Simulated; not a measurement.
HgF2 built on the fluorite prototype, relaxed with r2SCAN, was run under altered settings. All numbers are computed, without spin polarisation but where a row says otherwise.

```
Hg F
1.0
     0.00000    2.77334    2.77334
     2.77334    0.00000    2.77334
     2.77334    2.77334    0.00000
Hg F
1 2
Direct
  0.00000 0.00000 0.00000
  0.25000 0.25000 0.25000
  0.75000 0.75000 0.75000
```

The base run's other keys:
```yaml
kpoints:
  mp_grid: { grid: [6, 6, 6] }
hamiltonian:
  xc: pbe
scf:
  occupations: { method: fixed }
  n_extra_bands: 4
```

It takes 6 iterations with 869 plane waves at 420 eV and 16 k points, and leaves a mean stress of +5.12 GPa. The gap over this mesh is 0.939 eV. It ran on 4 threads of Arm Neoverse N1, on a shared host.

Outcomes, with energy and stress as changes against the base:
```tsv
setting	outcome	ΔF (meV/atom)	Δ mean stress (GPa)	gap on the mesh (eV)	iterations	wall time
basis.ecutwfc: 250	converged, warned	+2401	-2.96	0.932	7	0.68 s
scf.occupations: gaussian 0.2	converged	0.0	0.00	0.939	6	0.79 s
crystal.symmetry.detect: false	converged	0.0	0.00	0.939	6	4.2 s
scf.occupations: gaussian 0.5	converged	-0.5	+0.02	0.941	6	0.78 s
scf.mixing.beta: 1.0	converged	0.0	0.00	0.939	6	0.81 s
accuracy: high	converged	0.0	0.00	0.939	8	0.92 s
kpoints.mp_grid.grid: [4, 4, 4]	converged	+0.9	0.00	0.937	6	0.67 s
scf.n_extra_bands: 0	converged	0.0	0.00	0.939	6	0.76 s
scf.occupations: cold 0.001	converged	0.0	0.00	0.939	5	0.8 s
scf.n_extra_bands: 1	converged	0.0	0.00	0.939	6	0.75 s
scf.occupations: methfessel_paxton 0.001	converged	0.0	0.00	0.939	5	0.82 s
scf.occupations: fermi_dirac 0.05	converged	0.0	0.00	0.939	6	0.77 s
scf.eigensolver.kind: dense	converged	0.0	0.00	0.939	6	28 s
```
A dash marks a value that wasn't obtained or can't be compared. Stress is positive in compression. The base took 1.1 s.

- basis.ecutwfc: 250. 387 plane waves in place of 869. The free energy moves by +2401 meV an atom, the mean stress by -2.96 GPa and the gap on the mesh by -0.007 eV (to 0.932). The basis is too small: these are errors of the cutoff. Warned: cutoff below recommended.

Within 1 meV an atom, 0.1 GPa and 0.005 eV of the base stay: scf.occupations: gaussian 0.2; crystal.symmetry.detect: false; scf.occupations: gaussian 0.5; scf.mixing.beta: 1.0; accuracy: high; kpoints.mp_grid.grid: [4, 4, 4]; scf.n_extra_bands: 0; scf.occupations: cold 0.001; scf.n_extra_bands: 1; scf.occupations: methfessel_paxton 0.001; scf.occupations: fermi_dirac 0.05; scf.eigensolver.kind: dense.

Spin-orbit coupling is left out; in compounds of Pb, Bi, Tl or Hg it can lower a gap by up to about 1 eV, split its edges or invert the bands.
